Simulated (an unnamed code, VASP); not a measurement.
MgI2 in VASP and in the unnamed code

```
Mg I
1.0
     0.00000    3.26429    3.26429
     3.26429    0.00000    3.26429
     3.26429    3.26429    0.00000
Mg I
1 2
Direct
  0.00000 0.00000 0.00000
  0.25000 0.25000 0.25000
  0.75000 0.75000 0.75000
```

Alike in both runs: task relaxation of cell and atoms; functional PBE; k mesh 10 × 10 × 10; occupations fermi-dirac, width 0.03 eV; no spin polarisation.

|  | VASP | unnamed code |
| --- | --- | --- |
| version | VASP 6.6.1 | unnamed code |
| potentials or method | VASP PAW PBE potentials, release 64 (Mg, I) | PAW with the unnamed code's default frozen-core files, scalar-relativistic |
| plane-wave cutoff (eV) | 600 | 420 |
| valence electrons in the cell | 16 | 44 |

```csv
,VASP,unnamed code,unnamed code less VASP
relaxed volume (Å³/atom),35.49,35.54,+0.051
relaxed cell length with the largest relative difference (Å),5.320,5.323,+0.0025
energy change over the relaxation (meV/atom),-827,-832,-5.1
```

The two sets of potentials don't hold the same shells in valence.

Caveats: the volume moved by over 15 % (VASP). A k mesh can miss the band edges.
